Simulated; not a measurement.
AlGaP2, ordered on the zincblende lattice (R3m) with 4 atoms a cell, relaxed with r2SCAN. It is trigonal, R3m (No. 160); a = 3.865 Å, c = 18.934 Å in the conventional setting, 20.41 Å³ an atom. Al has 4 P at 2.37 Å; Ga has 4 P at 2.37 Å; P has 3 Al at 2.37 Å and 1 Ga at 2.37 Å; P has 3 Ga at 2.37 Å and 1 Al at 2.37 Å.

The axes x, y and z are those of this cell:
```xyz
4
Lattice="1.9325 1.1158 6.3113 -1.9325 1.1158 6.3113 0.0000 -2.2315 6.3113" Properties=species:S:1:pos:R:3 pbc="T T T"
Al    1.9325    1.1158    6.3149
Ga    0.0000    0.0000    9.4649
P     0.0000    0.0000    7.0984
P     0.0000    0.0000   16.5676
```

Unstrained: The r2SCAN gap is indirect, 1.880 eV (Γ to k = (0.065, -0.469, -0.469)), below the direct gap of 2.293 eV at Γ. With HSE06 the valence top lies at Γ and the conduction bottom at F, 2.256 eV higher; the smallest vertical gap, at Γ, is 2.744 eV. Meshes: r2SCAN 8×8×8, HSE06 6×6×6. Strains are changes of length per length. After each strain the atoms were relaxed again with r2SCAN within the symmetry that the strain leaves, so tilts or polar shifts that break it weren't tested; points keep the names that they have in the unstrained zone. Spin-unpolarised throughout. Whether this structure exists isn't addressed.

(1) Estimate what uniaxial +2.32 % along z, other directions held does to the gap.

## Answers

(1) HSE06: the gap goes from 2.256 to 2.172 eV (-0.084 eV); with HSE06 the top three valence levels at Γ, grouped 2+1 from the top over 23 meV, become 2+1 over 198 meV.

Where an edge lies off the special points, it is a point of the mesh or the k point where a search put PBE's edge or least direct gap, reused for the other functionals, whose own edges may lie a little apart.

Coordinates of k points refer to the reciprocal vectors of the primitive cell of the runs.

The splittings at Γ are without spin-orbit coupling, which regroups them where it is of like size or larger.

Wall times with 4 atoms in the input: PBE band structure, 17 s on 2 threads; r2SCAN single point, 31 s on 2 threads; PBE relaxation, 78 s on 2 threads; r2SCAN relaxation, 78 s on 2 threads; HSE06 single point (2 runs), 2.5 to 8.6 min each on 2 to 4 threads. They ran on Arm Neoverse N1 (where recorded). Launch command of the longest: `dft run input.yaml --threads 2 --pin off --max-ram 2211MiB --backend cpu --events-out ev --progress --plain --runs-dir out`. Each time covers all that its run computed. Some hosts were shared, and the program was a development build.
